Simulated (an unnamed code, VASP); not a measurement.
# Si24H7F: VASP beside the unnamed code

Wanted: the spread between two codes on one cell, functional and k mesh. Of the first pair: The structure shown is the start of the unnamed-code relaxation below; VASP solves that cell, so the two are compared at the walk's first step.

Main program and level: unnamed code; plane waves, with VASP 6.6.1 beside it; PBE.

### 1. The starting structure

The cell holds 32 atoms: 1 F, 7 H and 24 Si. Cell: a = 7.679 Å, b = 7.679 Å, c = 24.144 Å, α = 90.0°, β = 90.0°, γ = 60.0°. It derives from Si. As first built, before any earlier steps moved the atoms or strained the cell (in the runner's words): kind terminated face; group F; share_of_top_atoms 0.25; rest H; oxygen_in_back_bonds 0; lower_face H. Vacuum lies along c.

### 2. The unnamed code: relaxation, PBE

The unnamed code runs on its default PAW (the set named soft_2) files.

The two programs are compared at the cell with which this relaxation starts, whose forces are those of its first step.

The input, input.yaml:

```yaml
crystal:
  lattice:
    - [7.6791796437, 0.0, 0.0]
    - [3.8395898218, 6.6503646517, 0.0]
    - [0.0, 0.0, 24.1437769138]
  atoms:
    - { symbol: F, position: [0.0, 0.0, 0.710070217] }
    - { symbol: H, position: [0.5, 0.0, 0.699301397] }
    - { symbol: H, position: [0.0, 0.5, 0.699301397] }
    - { symbol: H, position: [0.5, 0.5, 0.699301397] }
    - { symbol: Si, position: [0.0, 0.0, 0.642557996] }
    - { symbol: Si, position: [0.5, 0.0, 0.642557996] }
    - { symbol: Si, position: [0.0, 0.5, 0.642557996] }
    - { symbol: Si, position: [0.5, 0.5, 0.642557996] }
    - { symbol: Si, position: [0.833333333, 0.333333333, 0.610096091] }
    - { symbol: Si, position: [0.333333333, 0.333333333, 0.610096091] }
    - { symbol: Si, position: [0.833333333, 0.833333333, 0.610096091] }
    - { symbol: Si, position: [0.333333333, 0.833333333, 0.610096091] }
    - { symbol: Si, position: [0.833333333, 0.333333333, 0.512710377] }
    - { symbol: Si, position: [0.333333333, 0.333333333, 0.512710377] }
    - { symbol: Si, position: [0.833333333, 0.833333333, 0.512710377] }
    - { symbol: Si, position: [0.333333333, 0.833333333, 0.512710377] }
    - { symbol: Si, position: [0.166666667, 0.166666667, 0.480248472] }
    - { symbol: Si, position: [0.666666667, 0.166666667, 0.480248472] }
    - { symbol: Si, position: [0.166666667, 0.666666667, 0.480248472] }
    - { symbol: Si, position: [0.666666667, 0.666666667, 0.480248472] }
    - { symbol: Si, position: [0.166666667, 0.166666667, 0.382862757] }
    - { symbol: Si, position: [0.666666667, 0.166666667, 0.382862757] }
    - { symbol: Si, position: [0.166666667, 0.666666667, 0.382862757] }
    - { symbol: Si, position: [0.666666667, 0.666666667, 0.382862757] }
    - { symbol: Si, position: [0.0, 0.0, 0.350400852] }
    - { symbol: Si, position: [0.5, 0.0, 0.350400852] }
    - { symbol: Si, position: [0.0, 0.5, 0.350400852] }
    - { symbol: Si, position: [0.5, 0.5, 0.350400852] }
    - { symbol: H, position: [0.0, 0.0, 0.289929783] }
    - { symbol: H, position: [0.5, 0.0, 0.289929783] }
    - { symbol: H, position: [0.0, 0.5, 0.289929783] }
    - { symbol: H, position: [0.5, 0.5, 0.289929783] }
kpoints:
  mp_grid: { grid: [3, 3, 1] }
scf:
  occupations: { method: fermi_dirac, width: 0.02 }
  n_extra_bands: 23
hamiltonian:
  xc: pbe
  pseudopotentials: { kind: paw }
output:
  forces: true
  write_potential: true
  volumetric_format: []
efield:
  axis: 3
  dipole_correction: true
relax:
  f_tol: 0.03
  max_steps: 70
  constraints: [{ sites: [20, 21, 22, 23, 24, 25, 26, 27, 28, 29, 30, 31] }]
```

Command:

```bash
$ dft run input.yaml --threads 8 --pin off --max-ram 24576MiB --backend cpu --events-out ev --progress --plain --runs-dir out
```

Numbers of over 12 decimals in the logs are rounded to 6 here.

The program printed:

```text
scf.n_extra_bands = 23 over 55 filled bands (N_el = 110.0): the run solves 78 bands
Engine: dft, aarch64-unknown-linux-gnu
Pseudopotentials: kind: paw
Pseudopotential: F, paw, valence charge 7, recommended cutoff 420 eV (normal), F.paw
Pseudopotential: H, paw, valence charge 1, recommended cutoff 420 eV (normal), H.paw
Pseudopotential: Si, paw, valence charge 4, recommended cutoff 420 eV (normal), Si.paw
Functional definition: PBE
  parameter kappa = 0.804
  parameter beta = 0.066725
  exchange = pbe_x(kappa = kappa, mu = beta*pi^2/3)
  correlation = pbe_c(beta = beta)
Crystal: 32 atoms, lattice volume = 1233.007 Å³
Basis set: ecut = 420 eV, 24051 PW (Γ), exchange–correlation on 108×108×324 points (8 copies of the dense FFT grid, shifted against one another)
Bands: 78, of which v1, the nominal top of the filled ones, is band 55 counted from 1 (54 counted from 0)
Symmetry: 6 space group operations
Space group: P3m1 (ITA 156), of the structure as read, at distance tolerance 1.1e-4 Å
k-points: 3 of 9 (time reversal used)
Non-local potential: F, projectors of the file, l = 0: 2, l = 1: 2, l = 2: 1
Non-local potential: H, projectors of the file, l = 0: 2, l = 1: 1
Non-local potential: Si, projectors of the file, l = 0: 2, l = 1: 2, l = 2: 2
PAW form: soft (Blöchl's): semilocal exchange-correlation on the pseudo side does not see the compensation charge
PAW one-centre angular grid: F, 110 points (default); XC on 64 Gauss nodes
PAW one-centre angular grid: H, 110 points (default); XC on 64 Gauss nodes
PAW one-centre angular grid: Si, 110 points (default); XC on 64 Gauss nodes
Initial density: superposition of atomic densities (neutral atoms: chi_scale 0, normalization atom), corrected by the library's trained network
Initial wavefunctions: pseudopotential atomic-orbital guess
Functional: x = pbe(κ = 0.804, μ = 0.219515), c = pbe(β = 0.066725)
SCF iter   1: F=—  HF=-16178.348938 eV  |F-HF|=—  |Δ(HF+E_count)|=         —  Δρ=2.05e-3  dr2=5.28e-1  ethr=1.77e-3  p=-0.109 e·Å  D=-1.61e-2 V/Å  ΔV_dip=0.39 eV  dr2_dipole=3.14e-3  V_vac-E_F(+/−)=4.12/3.73 eV  ⟨swp⟩=8.3  Hψ=1326  notcnv=0  defer=11
efield: sawtooth ramp at fractional position 0.9500 (placed from the atoms, in the widest stretch of the axis that holds none; the zero of the levels goes with the place), width 0.1000; the density the first Hamiltonian is built on has a dipole p = -0.109 e·Å; the dipole correction subtracts the counter field D = -1.61e-2 V/Å, which shifts the + side's vacuum level by +0.39 eV against the − side's; the planar-averaged density in the ramp window peaks in size at 1.2e-5 e/Å³
preconditioner: auto → Resta (q_TF=auto, 1.824 Å⁻¹)  ε∞=2.9  [insulator: Δε(μ)=1.100 eV  Ē_g=8.033 eV  σ=0.020 eV  W_gap=1.00  n_scr=122 (ndim 8)  ℏωp=11.0 eV  f_vac=0.516  D(μ)=0.00/eV (n_scr^D=0)  ε∞_Penn≈2.9  vacuum switching on, ρ_ref=4.7e-3 e/Å³]
SCF iter   2: F=—  HF=-16178.269814 eV  |F-HF|=—  |Δ(HF+E_count)|=   7.91e-2  Δρ=9.52e-4  dr2=2.92e-2  ethr=4.80e-4  p=-0.082 e·Å  D=-1.21e-2 V/Å  ΔV_dip=0.29 eV  dr2_dipole=2.95e-3  V_vac-E_F(+/−)=4.45/4.16 eV  ⟨swp⟩=3.7  Hψ=352  notcnv=0  defer=45
SCF iter   3: F=—  HF=-16178.267147 eV  |F-HF|=—  |Δ(HF+E_count)|=   2.67e-3  Δρ=3.89e-4  dr2=3.92e-3  ethr=2.66e-5  p=-0.114 e·Å  D=-1.68e-2 V/Å  ΔV_dip=0.40 eV  dr2_dipole=2.25e-4  V_vac-E_F(+/−)=4.48/4.08 eV  ⟨swp⟩=3.3  Hψ=350  notcnv=0  defer=45
SCF iter   4: F=—  HF=-16178.268796 eV  |F-HF|=—  |Δ(HF+E_count)|=   1.65e-3  Δρ=1.81e-4  dr2=1.42e-3  ethr=3.56e-6  p=-0.107 e·Å  D=-1.57e-2 V/Å  ΔV_dip=0.38 eV  dr2_dipole=4.07e-4  V_vac-E_F(+/−)=4.50/4.12 eV  ⟨swp⟩=2.0  Hψ=375  notcnv=0  defer=45
SCF iter   5: F=—  HF=-16178.269000 eV  |F-HF|=—  |Δ(HF+E_count)|=   2.04e-4  Δρ=9.01e-5  dr2=1.27e-4  ethr=1.29e-6  p=-0.121 e·Å  D=-1.77e-2 V/Å  ΔV_dip=0.43 eV  dr2_dipole=9.70e-6  V_vac-E_F(+/−)=4.56/4.13 eV  ⟨swp⟩=2.0  Hψ=309  notcnv=0  defer=45
SCF iter   6: F=-16178.268984 eV  HF=-16178.268989 eV  |F-HF|=4.67e-6  |Δ(HF+E_count)|=   1.06e-5  Δρ=4.53e-5  dr2=1.84e-5  ethr=2.05e-8  p=-0.120 e·Å  D=-1.76e-2 V/Å  ΔV_dip=0.42 eV  dr2_dipole=1.05e-6  V_vac-E_F(+/−)=4.56/4.14 eV  ⟨swp⟩=11.0  Hψ=2153  notcnv=0
SCF 1 converged in 6 iterations: F = -16178.268984 eV  dr2 = 1.84e-5
  greatest PAW one-centre occupation: 0.932 electrons in one spin orbital (limit 2), on the F atom at site 0 (counted from 0), in its partial waves of l = 0
relax step   1: F+E_penalty+E_count = -16178.26898431 eV  Δ(F+E_penalty+E_count) = +0.000e0 eV  max|allowed force component| = 2.872e0 eV/Å  Δτ_max = 0.0000 Å  (6 SCF iters, dr2 threshold 2.25e-5 eV, accepted)
Initial density: handed on by an earlier stage of this run
Initial wavefunctions: those handed on with the density
iter 1 solved again at ethr=1.27e-4 eV; its pass at ethr=3.10e-3 eV (dr2=1.40e-1 eV) is discarded
[...]
SCF converged after 6 iterations
Free energy (F): -16178.797616 eV
Harris-Foulkes:  -16178.797616 eV  (|F-HF|=3.47e-9)
Internal energy: -16178.797616 eV  (E = F + TS)
E sigma→0 (E₀):  -16178.797616 eV
Fermi energy:    0.089925 eV
Dipole field:    D = -0.023171 V/Å  (p = -0.157889 e·Å, saw-weighted, corrected)
Work function:   Φ+ = 4.6763 eV   Φ− = 4.1168 eV
Levels:          The Fermi level and band energies are counted from a zero that moves with the ramp; work functions are not
--- Per-component energies (eV) ---
  E_band       = -637.168928
  E_kinetic    = 1270.555617
  E_local      = -28895.977813  (includes V_loc(G=0)·N_el)
  E_nonlocal   = 707.919967
  E_hartree    = 13856.396998
  E_xc         = -1464.832592
  E_vxc        = -1301.702798  (∫ρ·V_xc dr)
  E_paw        = -12512.372160  (= ΣΔE_a)
  E_vpaw       = -131.301952  (= ΣTr[D̂ρ^β])
  E_aug_tail   = -0.006504  (compensation charges beyond the density's cutoff)
  E_efield     = 0.001829  (sawtooth field / dipole correction)
  E_vefield    = 0.550359  (∫n·V_field dr)
  E_ewald      = 10859.517041
  E_smearing   = -0.000000  (= −TS)
  E_closure    = -0.000000  (closes the sum)
  Σ components = -16178.797616   (vs F -16178.797616, Δ=0.00e0)
--- Forces (eV/Å), atoms counted from 1 ---
  atom   1  F     -0.00000000    -0.00000000     0.00207379
  atom   2  H     -0.00000000     0.00091743    -0.00116639
  atom   3  H      0.00079452    -0.00045871    -0.00116639
  atom   4  H     -0.00079452    -0.00045871    -0.00116639
  atom   5  Si    -0.00000000    -0.00000000    -0.00130635
  atom   6  Si    -0.00000000     0.00047539    -0.00033913
  atom   7  Si     0.00041170    -0.00023769    -0.00033913
  atom   8  Si    -0.00041170    -0.00023769    -0.00033913
  atom   9  Si     0.00000000    -0.00038738     0.00083783
  atom  10  Si     0.00000000     0.00000000     0.00126265
  atom  11  Si     0.00033548     0.00019369     0.00083783
  atom  12  Si    -0.00033548     0.00019369     0.00083783
  atom  13  Si    -0.00000000     0.00027390     0.00051503
  atom  14  Si    -0.00000000    -0.00000000    -0.00112384
  atom  15  Si    -0.00023720    -0.00013695     0.00051503
  atom  16  Si     0.00023720    -0.00013695     0.00051503
  atom  17  Si    -0.00044258    -0.00025552     0.00006093
  atom  18  Si     0.00044258    -0.00025552     0.00006093
  atom  19  Si    -0.00000000     0.00051104     0.00006093
  atom  20  Si     0.00000000     0.00000000     0.00004752
  atom  21  Si     0.00098135     0.00056658    -0.07348730
  atom  22  Si    -0.00098135     0.00056658    -0.07348730
  atom  23  Si     0.00000000    -0.00113317    -0.07348730
  atom  24  Si    -0.00000000    -0.00000000    -0.07687378
  atom  25  Si     0.00000000     0.00000000     0.85435808
  atom  26  Si     0.00000000    -0.00209901     0.84923642
  atom  27  Si    -0.00181779     0.00104950     0.84923642
  atom  28  Si     0.00181779     0.00104950     0.84923642
  atom  29  H     -0.00000000     0.00000000    -0.77602235
  atom  30  H     -0.00000000    -0.00000483    -0.77648556
  atom  31  H     -0.00000418     0.00000242    -0.77648556
  atom  32  H      0.00000418     0.00000242    -0.77648556
  max |Σ_I F_I| component: 6.88e-5 eV/Å
--- Band table (eV) ---
  k-point 0: bands = [... 51 lower, -0.8899, -0.8899, -0.4546, -0.4546, 0.6271, 0.6602, 0.6602, 1.0677, ... 19 higher]
  k-point 1: bands = [... 51 lower, -1.7334, -1.4906, -1.3792, -0.8512, 0.7839, 1.3618, 1.4763, 1.5983, ... 19 higher]
  k-point 2: bands = [... 51 lower, -2.2157, -1.7670, -1.6245, -1.5966, 1.6799, 2.0553, 2.1091, 2.1331, ... 19 higher]
--- Relaxed structure (5 steps of the walk, 5 accepted, 0 SCFs on fresh bases) ---
  F+E_penalty+E_count = -16178.79761611 eV   max|allowed force component| = 2.074e-3 eV/Å
  atoms:
    - { symbol: F, position: [0, 0, 0.710387] }
    - { symbol: H, position: [0.500338, -0.000675915, 0.706141] }
    - { symbol: H, position: [-0.000675915, 0.500338, 0.706141] }
    - { symbol: H, position: [0.500338, 0.500338, 0.706141] }
    - { symbol: Si, position: [0, 0, 0.642601] }
    - { symbol: Si, position: [0.499845, 0.000310845, 0.643923] }
    - { symbol: Si, position: [0.000310845, 0.499845, 0.643923] }
    - { symbol: Si, position: [0.499845, 0.499845, 0.643923] }
    - { symbol: Si, position: [0.832677, 0.334647, 0.611607] }
    - { symbol: Si, position: [0.333333, 0.333333, 0.611785] }
    - { symbol: Si, position: [0.832677, 0.832677, 0.611607] }
    - { symbol: Si, position: [0.334647, 0.832677, 0.611607] }
    - { symbol: Si, position: [0.833505, 0.332989, 0.513678] }
    - { symbol: Si, position: [0.333333, 0.333333, 0.513955] }
    - { symbol: Si, position: [0.833505, 0.833505, 0.513678] }
    - { symbol: Si, position: [0.332989, 0.833505, 0.513678] }
    - { symbol: Si, position: [0.166792, 0.166792, 0.480645] }
    - { symbol: Si, position: [0.666416, 0.166792, 0.480645] }
    - { symbol: Si, position: [0.166792, 0.666416, 0.480645] }
    - { symbol: Si, position: [0.666667, 0.666667, 0.480639] }
    - { symbol: Si, position: [0.166667, 0.166667, 0.382862757] }
    - { symbol: Si, position: [0.666667, 0.166667, 0.382862757] }
    - { symbol: Si, position: [0.166667, 0.666667, 0.382862757] }
    - { symbol: Si, position: [0.666667, 0.666667, 0.382862757] }
    - { symbol: Si, position: [0.0, 0.0, 0.350400852] }
    - { symbol: Si, position: [0.500000, 0.0, 0.350400852] }
    - { symbol: Si, position: [-2.7755575615628914e-17, 0.500000, 0.350400852] }
    - { symbol: Si, position: [0.500000, 0.500000, 0.350400852] }
    - { symbol: H, position: [0.0, 0.0, 0.289929783] }
    - { symbol: H, position: [0.500000, 0.0, 0.289929783] }
    - { symbol: H, position: [-2.7755575615628914e-17, 0.500000, 0.289929783] }
    - { symbol: H, position: [0.500000, 0.500000, 0.289929783] }
```

The job ended after 22 s (8 threads of Arm Neoverse V1, shared host; peak memory 1.7 GiB).

Reading the cycles: dr2 is the Hartree energy of the density residual (eV), the measure of convergence; HF is the Harris–Foulkes estimate of the energy, which meets the free energy F at convergence.

### 3. VASP: single point, PBE, start cell, pair 1

The same cell, functional, mesh and smearing now go to VASP, with its own data sets.

Lines of VASP's logs that name or quote its potential files are left out.

The input, INCAR:

```
SYSTEM = Si24H7F
PREC = Accurate
ENCUT = 520
EDIFF = 1E-06
NELM = 120
ISMEAR = -1
SIGMA = 0.02
LREAL = Auto
ALGO = Normal
GGA = PE
NBANDS = 80
LORBIT = 11
LWAVE = .FALSE.
LCHARG = .FALSE.
ISIF = 2
LDIPOL = .TRUE.
IDIPOL = 3
DIPOL = 0.5 0.5 0.496
LVHAR = .TRUE.
LASPH = .TRUE.
GGA_COMPAT = .FALSE.
EFERMI = MIDGAP
NELMDL = -8
KPAR = 2
```

The input, POSCAR:

```
Si24H7F
1.0
    7.6791796437      0.0000000000      0.0000000000
    3.8395898218      6.6503646517      0.0000000000
    0.0000000000      0.0000000000     24.1437769138
F H Si
1 7 24
Direct
    0.0000000000      0.0000000000      0.7100702206
    0.4999999957      0.0000000086      0.6993014001
    0.0000000086      0.4999999957      0.6993014001
    0.4999999957      0.4999999957      0.6993014001
    0.0000000000      0.0000000000      0.2899297829
    0.4999999957      0.0000000086      0.2899297829
    0.0000000086      0.4999999957      0.2899297829
    0.4999999957      0.4999999957      0.2899297829
    0.0000000000      0.0000000000      0.6425579997
    0.4999999957      0.0000000086      0.6425579997
    0.0000000086      0.4999999957      0.6425579997
    0.4999999957      0.4999999957      0.6425579997
    0.8333333541      0.3333332918      0.6100960944
    0.3333333333      0.3333333333      0.6100960944
    0.8333333541      0.8333333541      0.6100960944
    0.3333332918      0.8333333541      0.6100960944
    0.8333333541      0.3333332918      0.5127103785
    0.3333333333      0.3333333333      0.5127103785
    0.8333333541      0.8333333541      0.5127103785
    0.3333332918      0.8333333541      0.5127103785
    0.1666666710      0.1666666710      0.4802484732
    0.6666666581      0.1666666710      0.4802484732
    0.1666666710      0.6666666581      0.4802484732
    0.6666666667      0.6666666667      0.4802484732
    0.1666666710      0.1666666710      0.3828627573
    0.6666666581      0.1666666710      0.3828627573
    0.1666666710      0.6666666581      0.3828627573
    0.6666666667      0.6666666667      0.3828627573
    0.0000000000      0.0000000000      0.3504008520
    0.4999999957      0.0000000086      0.3504008520
    0.0000000086      0.4999999957      0.3504008520
    0.4999999957      0.4999999957      0.3504008520
```

The input, KPOINTS:

```
Automatic mesh
0
Gamma
3 3 1
0 0 0
```

The projector-augmented-wave data sets are F, H and Si (PBE family, release 64).

Command:

```bash
$ mpirun -np 4 vasp_std
```

The program printed:

```text
[banner, memory and clock lines left out]
running    4 mpi-ranks, on    1 nodes
[...]
LDA part: xc-table for (Slater+PW92), standard interpolation
 POSCAR, INCAR and KPOINTS ok, starting setup
[...]
entering main loop
       N       E                     dE             d eps       ncg     rms          rms(c)
DAV:   1     0.550191076898E+03    0.55019E+03   -0.36635E+04   480   0.102E+03
DAV:   2    -0.924134888378E+02   -0.64260E+03   -0.61844E+03   664   0.191E+02
DAV:   3    -0.160582578758E+03   -0.68169E+02   -0.67331E+02   568   0.623E+01
DAV:   4    -0.163212390119E+03   -0.26298E+01   -0.26204E+01   648   0.142E+01
[...]
DAV:  28    -0.157839175663E+03   -0.13367E-05   -0.70338E-08   416   0.823E-04    0.728E-04
DAV:  29    -0.157839177802E+03   -0.21389E-05   -0.93635E-08   408   0.106E-03    0.180E-04
DAV:  30    -0.157839178731E+03   -0.92912E-06   -0.90150E-08   400   0.863E-04
   1 F= -.15783918E+03 E0= -.15783918E+03  d E =-.126828E-11
```

From OUTCAR (step 3):

```text
  Total        5.9258111      5.9258111     18.4918481     -0.0000000      0.0000000      0.0000000
  in kB        7.7000384      7.7000384     24.0284305     -0.0000000      0.0000000      0.0000000
  external PRESSURE =      13.1428357 kB  Pullay stress =       0.0000000 kB

 POSITION                                       TOTAL-FORCE (eV/Angst)
 -----------------------------------------------------------------------------------
      0.00000      0.00000     17.14378         0.000000     -0.000000      0.361688
      3.83959      0.00000     16.88378         0.000000     -0.006346      2.856102
      1.91979      3.32518     16.88378        -0.005495      0.003173      2.856102
      5.75938      3.32518     16.88378         0.005495      0.003173      2.856102
      0.00000      0.00000      7.00000         0.000000     -0.000000     -0.765488
      3.83959      0.00000      7.00000         0.000000     -0.003864     -0.764115
      1.91979      3.32518      7.00000        -0.003347      0.001932     -0.764115
      5.75938      3.32518      7.00000         0.003347      0.001932     -0.764115
      0.00000      0.00000     15.51378         0.000000     -0.000000     -0.554691
      3.83959      0.00000     15.51378        -0.000000      0.024463     -2.850993
      1.91979      3.32518     15.51378         0.021185     -0.012231     -2.850993
      5.75938      3.32518     15.51378        -0.021185     -0.012231     -2.850993
      7.67918      2.21679     14.73002        -0.000000      0.064671      0.169734
      3.83959      2.21679     14.73002         0.000000     -0.000000      0.090390
[...]
-----------------------------------------------------------------------------------
    total drift:                               -0.000000     -0.000000      0.040113

  FREE ENERGIE OF THE ION-ELECTRON SYSTEM (eV)
  ---------------------------------------------------
  free  energy   TOTEN  =      -157.8391787310 eV

  energy  without entropy=     -157.8391787310  energy(sigma->0) =     -157.83917873

[... 3 further parts left out ...]
[key lines of the parts left out:]
E-fermi :  -0.0889
```

### 4. Side by side

Known differences besides the potentials themselves: the cutoff is 420 eV in the unnamed code and 520 eV in VASP (PREC = Accurate, projectors in real space). Total energies have different zeros and are not compared.

Forces on 9 of the 32 atoms, those with the largest forces and the largest differences (eV/Å; atoms numbered as in POSCAR):

```csv
atom,"unnamed code x, y, z","VASP x, y, z"
F1,"0.000, 0.000, 0.154","0.000, 0.000, 0.362"
H2,"0.000, -0.006, 2.872","0.000, -0.006, 2.856"
H3,"-0.005, 0.003, 2.872","-0.005, 0.003, 2.856"
H4,"0.005, 0.003, 2.872","0.005, 0.003, 2.856"
Si9,"0.000, 0.000, -0.347","0.000, 0.000, -0.555"
Si10,"0.000, 0.024, -2.863","0.000, 0.024, -2.851"
Si11,"0.021, -0.012, -2.863","0.021, -0.012, -2.851"
Si12,"-0.021, -0.012, -2.863","-0.021, -0.012, -2.851"
Si30,"0.000, 0.006, 0.839","0.000, 0.006, 0.827"
```

The forces differ by 30 meV/Å r.m.s., which is 4.0 % of the r.m.s. force of 0.754 eV/Å (both taken over all components). Where the cell holds vacuum, a pressure given here is an average over it and none of the material.

### 5. The unnamed code: relaxation, PBE

This run makes the geometry at which the two programs are then compared.

The structure compared here is the end of the unnamed-code relaxation.

This is the run of step 2 again, met here at its other cell.

[end of part 1 of 2]

[Lines on the potential files, build, host, timing and source positions are cut from VASP's logs without a mark.]

[Logs are printed without paths, hosts, clocks, repeated set-up lines and the standing remarks that a program may print on its own settings, such as how far it seeks lower states.]

[Hosts, paths, dates, database ids (printed as entryN), source tags and the programs' standing remarks are cut or masked in the printed files.]

[VASP runs that did not converge can be left out without a line of their own.]
